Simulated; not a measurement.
Two states of EuF2

```
Eu F
1.0
    -0.01533    2.95562    2.86156
     2.69179    0.01314    2.83310
     2.70895    2.94431   -0.00402
Eu F
1 2
Direct
  0.89053 0.13449 0.07132
  0.26597 0.27312 0.23258
  0.76974 0.73272 0.79335
```

The numbers come from plane-wave PAW DFT: PBE, 420 eV, 6×6×6 Γ-centred k points, gaussian occupations (width 0.2506 eV). Nothing was relaxed.

State A: Eu1 up (collinear spin). State B: no moments (no spin polarisation).

Which state is lower, and how do they differ?

State A is lower by 2394.9 meV an atom at zero smearing; in free energy at this smearing B lies +2257.8 meV an atom from A.

| state | free energy (meV/atom) | largest moment in a small sphere (μB) | net moment (μB/cell) | gap on mesh (eV) | pressure (GPa) | largest force (eV/Å) |
| --- | --- | --- | --- | --- | --- | --- |
| A | 0.0 | 6.29 | 6.99 | metal | 23.7 | 5.34 |
| B | 2257.8 | 0.00 | 0.00 | metal | 18.6 | 4.55 |

Origin: a strained cell with displaced atoms, so it need not be a known compound. Caveats: semilocal functionals often miss the gap of such magnets; the k mesh is coarse if the cell is a metal; atoms or cell far from equilibrium; wide smearing; f shells without a U or exact exchange are poorly placed; open f shell without moments; odd electron count without spin polarisation, so a magnetic state may lie lower.

Run times: of two timed runs behind this (inputs of 3 atoms), the shorter took 42 s of wall time and the longer 56 s, on one thread (processor not recorded). The program was a development build.
